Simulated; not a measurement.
Zincblende LuAs, relaxed with r2SCAN: space group F-43m (No. 216), cubic; conventional cell a = 6.311 Å, 31.42 Å³ an atom. Lu has 4 As at 2.73 Å; As has 4 Lu at 2.73 Å. It was then strained (isotropic on every length). Unstrained, HSE06 gives 2.373 eV (X, 6×6×6 mesh), and the band edges keep their places in every row. Stress is positive in compression. These are computed values for a spin-unpolarised cell that may be hypothetical; none is a measurement.

```csv
strain (%),ln(V/V₀),"ΔE_g, HSE06 (eV)","Δpressure, r2SCAN (GPa)"
-4.2,-0.1287,-0.210,+9.30
-3.61,-0.1103,-0.174,+7.70
-3.15,-0.0960,-0.148,+6.53
+0.5,+0.0150,+0.019,-0.83
```

(1) Fit ΔE_g = a x + b x² to these rows by least squares, with x = ln(V/V₀).

(2) Fit the change of pressure in the same way.

(3) Predict the withheld row at -1.0 % (x = -0.0302).

Results:

(1) The normal equations take Σx² = 3.817e-02, Σx³ = -4.355e-03, Σx⁴ = 5.074e-04, ΣxΔE = 6.071e-02 and Σx²ΔE = -6.955e-03, and give a = +1.28 eV, b = -2.7 eV; the largest residual is 0.000 eV. a is the volume deformation potential of this gap.

(2) Δpressure = -56.1 x + (125) x² GPa. So B₀ = 56.1 GPa and B′ ≈ 2 × 125/56.1 = 4.5; two terms over so wide a range bias B₀ by a few per cent and B′ by more; the gap's pressure coefficient at zero is −a/B₀ = -23 meV/GPa, with HSE06's a and r2SCAN's B₀.

(3) ΔE_g ≈ +1.28 × (-0.0302) + (-2.7) × (-0.0302)² = -0.041 eV, and Δpressure ≈ +1.81 GPa. The runs give -0.042 eV and +1.81 GPa, off by -0.001 eV and 0.00 GPa.

The runs are scalar-relativistic, without spin-orbit coupling.

The meshes of the hybrids are coarse, so their gaps aren't converged to the digits shown.

Wall time of the runs with 2 atoms in the input: r2SCAN single point (6 runs), 4 to 8.1 s each; HSE06 single point (6 runs), 56 s to 1.8 min each. They ran on 4 threads of Arm Neoverse V2 (where recorded). Launch command of the longest: `dft run input.yaml --threads 4 --pin off --max-ram 3686MiB --backend cpu --events-out ev --progress --plain --runs-dir out`. Each time covers all that its run computed. Some hosts were shared, so the times are rough. The program was a development build.
